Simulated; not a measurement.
**Single run: LaSnRh**

Run with:

```bash
dft run input.yaml --threads 1 --pin off --max-ram 2560MiB --backend cpu --events-out ev --progress --plain --runs-dir out
```

The input file (plane waves):

```yaml
crystal:
  lattice:
    - [3.848623, 6.666009, 0.0]
    - [-3.848623, 6.666009, 0.0]
    - [0.0, 0.0, 3.847093]
  atoms:
    - { symbol: Sn, position: [0.73784, 0.26216, 0.5] }
    - { symbol: Sn, position: [0.26216, 0.0, 0.5] }
    - { symbol: Sn, position: [0.0, 0.73784, 0.5] }
    - { symbol: Rh, position: [0.0, 0.0, 0.0] }
    - { symbol: La, position: [0.40395, 0.59605, 0.0] }
    - { symbol: La, position: [0.59605, 0.0, 0.0] }
    - { symbol: La, position: [0.0, 0.40395, 0.0] }
    - { symbol: Rh, position: [0.3333, 0.3334, 0.5] }
    - { symbol: Rh, position: [0.6667, 0.6666, 0.5] }
  symmetry: { detect: false }
kpoints:
  mp_grid: { grid: [3, 3, 5], shift: [0.5, 0.5, 0.5] }
magnetization:
  spin_polarized: false
scf:
  occupations: { method: fermi_dirac }
  n_extra_bands: 32
hamiltonian:
  pseudopotentials: { kind: paw }
  xc: r2scan
basis:
  ecutwfc: 500
output:
  forces: true
  stress: true
  eigenvalues: true
```

Origin of the cell: a known structure type with other elements, at an estimated volume, so it need not be a known compound.

The smearing width isn't typed, so it takes its default of 0.1 eV.

Output (shortened):

```
scf.n_extra_bands = 32 over 63 filled bands (N_el = 126.0): the run solves 95 bands
Pseudopotentials: kind: paw
Pseudopotential: Sn, paw, valence charge 14, recommended cutoff 500 eV (meta_gga), Sn.paw
Pseudopotential: Rh, paw, valence charge 17, recommended cutoff 500 eV (meta_gga), Rh.paw
Pseudopotential: La, paw, valence charge 11, recommended cutoff 500 eV (meta_gga), La.paw
Functional definition: r2SCAN
  exchange = r2scan_x(k0 = k0, k1 = k1, a1 = a1)
  correlation = r2scan_c
Crystal: 9 atoms, lattice volume = 197.394 Å³
Basis set: ecut = 500 eV, 4965 PW (Γ), exchange–correlation on 240×240×120 points (64 copies of the dense FFT grid, shifted against one another)
Bands: 95, of which v1, the nominal top of the filled ones, is band 63 counted from 1 (62 counted from 0)
[… 11 lines left out …]
Initial density: superposition of atomic densities (neutral atoms: chi_scale 0, normalization atom), corrected by the library's trained network
Functional: x = r2scan, c = r2scan; τ floored in thin density (d = 2e-4 eV/Å³)
SCF iter   1: F=—  HF=-56163.463721 eV  Δρ=1.28e-2  dr2=6.15e-1  dr2_τ=7.08e-2  defer=1
SCF iter   2: F=—  HF=-56163.702777 eV  Δρ=6.26e-3  dr2=7.49e-2  dr2_τ=1.89e-2  defer=426
SCF iter   3: F=—  HF=-56163.701444 eV  Δρ=3.09e-3  dr2=3.25e-2  dr2_τ=4.23e-4  defer=426
SCF iter   4: F=—  HF=-56163.698616 eV  Δρ=9.31e-4  dr2=2.34e-3  dr2_τ=1.17e-4  defer=426
SCF iter   5: F=—  HF=-56163.698969 eV  Δρ=6.93e-4  dr2=1.77e-3  dr2_τ=9.70e-5  defer=420
SCF iter   6: F=—  HF=-56163.698847 eV  Δρ=2.95e-4  dr2=3.76e-4  dr2_τ=1.45e-5  defer=420
SCF iter   7: F=—  HF=-56163.698837 eV  Δρ=8.09e-5  dr2=2.24e-5  dr2_τ=1.06e-6  defer=420
SCF iter   8: F=—  HF=-56163.698506 eV  Δρ=2.06e-5  dr2=1.42e-6  dr2_τ=1.68e-8  defer=420
SCF iter   9: F=-56163.698506 eV  HF=-56163.698506 eV  Δρ=5.62e-6  dr2=9.43e-8  dr2_τ=6.11e-9
SCF 1 converged in 9 iterations: F = -56163.698506 eV  dr2 = 9.43e-8
SCF converged after 9 iterations
Free energy (F): -56163.698506 eV
Harris-Foulkes:  -56163.698506 eV  (|F-HF|=4.21e-8)
Internal energy: -56163.519539 eV  (E = F + TS)
E sigma→0 (E₀):  -56163.609023 eV
Entropy (-TS):   -0.178967 eV (-19.885 meV/atom)
Fermi energy:    15.416632 eV
--- Per-component energies (eV) ---
  E_band       = -679.452933
  E_kinetic    = 2882.961713
  E_local      = -9736.560379  (includes V_loc(G=0)·N_el)
  E_nonlocal   = 1260.341534
  E_hartree    = 4338.767279
  E_xc         = -2178.726949
  E_vxc        = -1750.418245  (∫ρ·V_xc dr)
  E_paw        = -39615.482933  (= ΣΔE_a)
  E_vpaw       = -2123.146813  (= ΣTr[D̂ρ^β])
  E_aug_tail   = 0.002057  (compensation charges beyond the density's cutoff)
  E_vtau       = 109.857655  (kinetic-family band-sum trace: ∫τ·v_τ [+ j·A + Jᵃ·Aᵃ] dr)
  E_ewald      = -13116.123479
  E_core_change = 1.301618  (= ΣΔE_core)
  E_smearing   = -0.178967  (= −TS)
  Σ components = -56163.698506   (vs F -56163.698506, Δ=0.00e0)
--- Forces (eV/Å), atoms counted from 1 ---
  atom   1  Sn     0.417089    -0.000495     0.000000
  atom   2  Sn    -0.180749    -0.339157     0.000000
  atom   3  Sn    -0.181588     0.339540     0.000000
  atom   4  Rh    -0.018923     0.000253     0.000000
  atom   5  La     0.274661    -0.000191    -0.000000
  atom   6  La    -0.146199    -0.239717    -0.000000
  atom   7  La    -0.146404     0.239744    -0.000000
  atom   8  Rh    -0.007364    -0.009465    -0.000000
  atom   9  Rh    -0.010529     0.009489    -0.000000
  max |Σ_I F_I| component: 5.56e-6 eV/Å
--- Stress (GPa, compression-positive) ---
        5.200908      -0.001047       0.000000
       -0.001047       5.096668       0.000000
        0.000000       0.000000       8.453803
  P = ⅓ Tr σ = 6.2505 GPa (62.505 kbar)
```

Caveats: no moments, though an odd count or open d shells may carry them; no spin-orbit coupling, though heavy elements are present; the k mesh is coarse if the cell is a metal.

Time: 45 s on 1 thread of Intel(R) Xeon(R) 6975P-C (Granite Rapids), on a shared host, peak memory 1.1 GiB, from the program's own first density.
